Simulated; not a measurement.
**LaRuO3: reading a single point**

```xyz
5
Lattice="4.1622 0.0000 0.0000 0.0000 4.1622 0.0000 0.0000 0.0000 4.1622" Properties=species:S:1:pos:R:3 pbc="T T T"
Ru    0.0000    0.0000    0.0000
O     2.0811    0.0000    0.0000
O     0.0000    2.0811    0.0000
O     0.0000    0.0000    2.0811
La    2.0811    2.0811    2.0811
```

Method: r2SCAN, collinear spin; PAW, plane waves to 500 eV, 6×6×6 Γ-centred mesh, fermi-dirac occupations (width 0.0519 eV), atoms fixed.

Magnetic state (reached from a saved solution, and it need not be the lowest): Ru1 up.

Electronic structure: It is a metal, with about 3 states/eV a cell as the mean within 0.25 eV of the Fermi level, mostly Ru d (70 %) and O p (21 %).
Formation energy: -2.07 eV an atom against the elements' usual phases (free molecules for gases, crystals otherwise, with no correction for O₂ or N₂), so it is bound against them; other compounds may still compete. Relaxing would lower it.
Stress: The pressure is -21.7 GPa (compression positive), so with the atoms held at these fractions the cell would first shrink.
Charges: Bader charges in e: La +2.17, Ru +1.52, O -1.23. In the mean La gives up most and O takes most.
Moments: Ru1 +0.95 μB of spin moment in Bader basins; net size 1.16 μB a cell.

Origin: a known structure type with other elements, at an estimated volume, so it need not be a known compound. Caveats: atoms or cell far from equilibrium.

Timing: the run behind this (5 atoms in its input) needed 56 s of wall time on one thread (processor not recorded). The program was a development build.
